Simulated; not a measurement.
Equation of state of lanthanum, omega (AlB2-type)

Theory: DFT, RPBE, plane waves (420 eV) with PAW, scalar-relativistic. The PAW files were generated under PBE, with cores re-solved for the functional.

The cell is scaled uniformly from the relaxed one, with fractional coordinates and shape fixed. Energies are extrapolated to zero smearing, pressures are those at the given smearing. Magnetic state: spin not included.

```json
{"V (Å³/atom)": "34.464", "E − E₀ (meV/atom)": "47.5", "P (GPa)": "3.74"}
{"V (Å³/atom)": "36.031", "E − E₀ (meV/atom)": "19.1", "P (GPa)": "2.30"}
{"V (Å³/atom)": "37.597", "E − E₀ (meV/atom)": "3.9", "P (GPa)": "1.07"}
{"V (Å³/atom)": "39.164", "E − E₀ (meV/atom)": "0.1", "P (GPa)": "0.02"}
{"V (Å³/atom)": "40.731", "E − E₀ (meV/atom)": "6.0", "P (GPa)": "-0.89"}
{"V (Å³/atom)": "42.297", "E − E₀ (meV/atom)": "20.3", "P (GPa)": "-1.68"}
{"V (Å³/atom)": "43.864", "E − E₀ (meV/atom)": "41.8", "P (GPa)": "-2.35"}
```

Problem. Fit a third-order Birch-Murnaghan equation.

Solution. V₀ = 38.96 Å³/atom, B₀ = 25 GPa, B₀′ = 2.8.

Run times: 7 timed runs behind this (RPBE equation of state; inputs of 3 atoms) took 3.6 to 6.3 s of wall time each (median 5.1 s), on 2 threads of Arm Neoverse V1. The hosts were shared with other jobs. The program was a development build.
